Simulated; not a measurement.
TiSnS$_{4}$ (P-3m1) at 3 levels of theory

One geometry, relaxed with PBE; plane waves with PAW potentials, scalar-relativistic. No spin polarisation. Gaps are the least over mesh and band path; pressure is positive in compression, and isn't given for hybrids.

```
Ti Sn S
1.0
     3.57381    0.00000    0.00000
    -1.78690    3.09501    0.00000
     0.00000    0.00000   13.49308
Ti Sn S
1 1 4
Cartesian
  0.0000 0.0000 0.0000
  0.0000 0.0000 6.7465
  0.0000 2.0633 1.3512
  1.7869 1.0317 12.1419
  1.7869 1.0317 5.2245
  0.0000 2.0633 8.2686
```

| level | cutoff (eV) | k mesh | gap (eV) | pressure (GPa) |
| --- | --- | --- | --- | --- |
| PBE | 420 | 12×12×4 | 0.51 | 0.0 |

Problem. What comes out on the same cell with r2SCAN, HSE06?

Solution.
```
 level  cutoff (eV)   k mesh  gap (eV)  pressure (GPa)
r2SCAN          500  12×12×4      0.75            -1.4
 HSE06          420    6×6×2      1.30               -
```

The cell holds layers, chains or molecules and no dispersion correction was added, so their binding is poorly described.

The structure comes from a proposed guess; another structure or a mixture of phases may lie lower.

Wall time of the runs with 6 atoms in the input, where recorded: PBE cell relaxation (2 runs), 19 s to 2 min each; PBE single point, 97 s; r2SCAN single point, 2.4 min; HSE06 single point, 16 min. They ran on one thread of Intel Xeon Platinum 8488C (Sapphire Rapids). Each time covers all that its run computed. The hosts were shared, and the program was a development build.
